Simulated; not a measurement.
# Pd, dhcp: geometry optimisation

Level of theory: DFT, BLYP, plane waves (420 eV) with PAW, scalar-relativistic. (PAW data from PBE, frozen cores regenerated.)

k-point mesh 13×13×4, Fermi-Dirac smearing 0.1 eV, no spin polarisation. Cell and atoms relax.

Starting structure:

```yaml
crystal:
  lattice:
    - [2.75050, 0.00000, 0.00000]
    - [-1.37525, 2.38200, 0.00000]
    - [0.00000, 0.00000, 8.98313]
  atoms:
    - { symbol: Pd, position: [0.00000, 0.00000, 0.00000] }
    - { symbol: Pd, position: [0.00000, 0.00000, 0.50000] }
    - { symbol: Pd, position: [0.33333, 0.66667, 0.25000] }
    - { symbol: Pd, position: [0.66667, 0.33333, 0.75000] }
```

What cell does the relaxation end in?

P6_3/mmc with a = 2.841 Å, c = 9.387 Å (c/a = 3.304); 16.41 Å³ per atom against 14.71 at the start (11.5 %).

How much energy does the relaxation gain?

92.1 meV per atom.

Time and hardware: the BLYP relaxation behind this (4 atoms in its input) took 24 s of wall time on 2 threads (processor not recorded). The program was a development build.
